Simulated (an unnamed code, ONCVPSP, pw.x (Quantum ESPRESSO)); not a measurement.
# Equation-of-state test of one ONCV potential (Al (Z = 13))

* Element: Al (Z = 13)
* Generator: ONCVPSP 4.0.1.1 (patched build)
* Type: optimised norm-conserving Vanderbilt (ONCV)
* Functional: PBE
* Relativity: scalar-relativistic
* Frozen core: [Ne]
* Valence charge: 3
* Reference configuration: 3s2 3p1
* Partial waves: 3s: rc 2.25 bohr, ncon 5, nbas 8, qcut 2.7 1/bohr, 2 projectors, debl 2.5 Ha; 3p: rc 2.25 bohr, ncon 4, nbas 7, qcut 4.4 1/bohr, local; d scattering state at 0.06 Ha: rc 2.50 bohr, ncon 5, nbas 9, qcut 4.1 1/bohr, 2 projectors, debl 0.3 Ha
* Local potential: the p channel
* Core correction: Teter function, fcfact 3.25, rcfact 1.7

Crystal test: bcc Al in pw.x 7.5, no spin, 14³ k-points, Fermi–Dirac smearing 0.01 Ry, cutoffs 65/260 Ry. The reference is all-electron LAPW (unnamed code) with the same functional, mesh and smearing; V0 and B0 come from Birch–Murnaghan fits to the pressures at five volumes. Errors are pseudo minus all-electron; Δ is the rms difference of the E(V) curves that follow from these fits, minima aligned, over ±6 % about the mean V0. Mesh and smearing are coarse, so the numbers serve the comparison and aren't converged zero-temperature values; the lattice is a test structure that the element need not adopt.

| V (Å³/atom) | P all-electron (GPa) | P pseudo (GPa) |
| --- | --- | --- |
| 16.098 | 4.02 | 2.05 |
| 16.521 | 1.91 | -0.04 |
| 16.945 | 0.07 | -1.85 |
| 17.369 | -1.53 | -3.42 |
| 17.792 | -2.94 | -4.77 |

All-electron: a0 = 3.237 Å (V0 = 16.96 Å³/atom), B0 = 68.4 GPa.

Pseudopotential: mean pressure error (GPa): -1.91; a0 (Å): 3.208; a0 error (%): -0.89; B0 error (%): +11.0; Δ (meV/atom): 7.0. This is a poor potential for the solid.

Task: At the middle volume, how do free energy and pressure move when the wave cutoff is lowered (ecutrho kept at four times it)?

Result:

```tsv
cutoff (Ry)	shift of F (meV/atom)	shift of P (GPa)
29	+26.8	-0.02
39	+22.0	-0.28
52	+5.8	-0.26
```

The run at the middle volume (104 k-points, 6 iterations) took about 17 s on one core of a shared host (Neoverse-N1, 64 threads, 124 GiB, load 58).
